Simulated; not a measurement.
LaI2 (MoSi2-type structure)

Level of theory: DFT, PBE, scalar-relativistic, no spin polarisation; plane waves to 420 eV with PAW datasets, 7×7×7 k-mesh, Gaussian smearing of 0.05 eV; PAW files: the program's generated set soft_2.

```cif
data_structure
_symmetry_space_group_name_H-M 'P 1'
_symmetry_Int_Tables_number 1
_cell_length_a 8.4710
_cell_length_b 16.9420
_cell_length_c 8.4710
_cell_angle_alpha 153.022
_cell_angle_beta 153.022
_cell_angle_gamma 38.522
_cell_volume 249.77
loop_
_atom_site_label
_atom_site_type_symbol
_atom_site_fract_x
_atom_site_fract_y
_atom_site_fract_z
_atom_site_occupancy
La1 La 0.00000 0.00000 0.00000 1
I1 I 0.38132 0.19066 0.00000 1
I2 I 0.61868 0.30934 0.00000 1
La2 La 0.00000 0.50000 0.00000 1
I3 I 0.38132 0.69066 0.00000 1
I4 I 0.61868 0.80934 0.00000 1
```

The compound is reported in the structure type of the start.

The cell above (space group I4/mmm at a tolerance of 0.05 Å) comes from a relaxation within its symmetry on a finer mesh. All atoms were then moved at random (spread 0.15 Å) and the cell was relaxed without symmetry.

Problem. What does it relax into?

Solution. Nothing lower is found: the energy ends within 0.1 meV/atom of the undisturbed cell, though at a tolerance of 0.05 Å the end reads as P-1, so the landscape is flat or the relaxation stopped short. The test covers only distortions that fit this cell.

Spin–orbit coupling, which matters for such heavy elements, is left out. The structure is built of weakly bound layers, and this functional has no dispersion term, so their spacing and all that hangs on it (volume, the soft elastic constants, low modes, dielectric constants) are poorly given. The k-mesh is coarse, so small energy differences aren't converged.

Wall-clock times with 6 atoms in the input, where recorded: PBE single point, 43 s; PBE cell relaxation, 15 min. They ran on 2 threads of Arm Neoverse V1. Launch command: `dft run input.yaml --threads 2 --pin off --max-ram 2662MiB --backend cpu --events-out ev --progress --plain --runs-dir out`. This isn't a like-for-like benchmark. The hosts were shared, and the program was a development build.
